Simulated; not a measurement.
Wanted: the native input for a run.

```yaml
Task: density of states
Functional: PBE
Potentials_or_basis: built-in PAW
Cutoff: "420 eV (not typed: the program's choice for these potentials)"
k_mesh: 10 × 10 × 5
Occupations: fermi-dirac, width 0.05 eV
Spin: collinear spin, antiferromagnetic start
Starting_moments: "[2.0, -2.0, 0.0, 0.0] μB"
Hubbard_terms: Co d U = 8 eV
Hubbard_projectors: ortho-atomic (the default)
Double_counting: fll (the default)
```

CoO:

```
Co O
1.0
     2.57053    0.00000    0.00000
     0.00000    2.57053    0.00000
     0.00000    0.00000    5.14105
Co O
2 2
Direct
  0.00000 0.00000 0.00000
  0.00000 0.00000 0.50000
  0.50000 0.50000 0.25000
  0.50000 0.50000 0.75000
```

Measurements of this composition are mostly on another form, of space group No. 225.

The cell isn't the ideal one: another cell of the same crystal, with 4 atoms.

The input as run:

input.yaml

```yaml
crystal:
  lattice:
    - [2.57052631, 0.0, 0.0]
    - [0.0, 2.57052631, 0.0]
    - [0.0, 0.0, 5.14105262]
  atoms:
    - { symbol: Co, position: [0.0, 0.0, 0.0], spin: 2.0 }
    - { symbol: Co, position: [0.0, 0.0, 0.5], spin: -2.0 }
    - { symbol: O, position: [0.5, 0.5, 0.25] }
    - { symbol: O, position: [0.5, 0.5, 0.75] }
hamiltonian:
  xc: pbe
  pseudopotentials: { kind: paw }
  hubbard: { sites: [{ species: Co, l: d, u_eff: 8.0 }] }
magnetization:
  spin_polarized: true
kpoints:
  mp_grid: { grid: [10, 10, 5] }
scf:
  occupations: { method: fermi_dirac, width: 0.05 }
  n_extra_bands: 10
output:
  forces: true
  stress: true
  eigenvalues: true
  dos: { projected: false, de: 0.05, nscf_kmesh: { grid: [15, 15, 8] } }
```

Potentials or basis: built-in PAW.

Run with:

```bash
$ dft run input.yaml --threads 2 --pin off --max-ram 5632MiB --backend cpu --events-out ev --progress --plain --runs-dir out
```

Results of the run:

```
Pressure               : 28.5 GPa
Band gap on the k mesh : 2.09 eV
Net moment             : 0.00 μB per cell
Absolute moment        : 5.61 μB per cell
Site moments           : Co +2.65, -2.65; O -0.00, +0.00 μB
```

Caveat: the magnetic or orbital state may not be the lowest; the pressure on the cell as given is tens of GPa; odd divisions of the mesh miss points on the zone boundary, where band edges often lie, so the gap on the mesh can be too wide; the pressure holds a Pulay correction of +0.8 GPa for the finite cutoff.

Run time: 17 s on 2 threads of Intel(R) Xeon(R) 6975P-C (Granite Rapids), with other jobs on the host, peak memory 1.3 GiB.
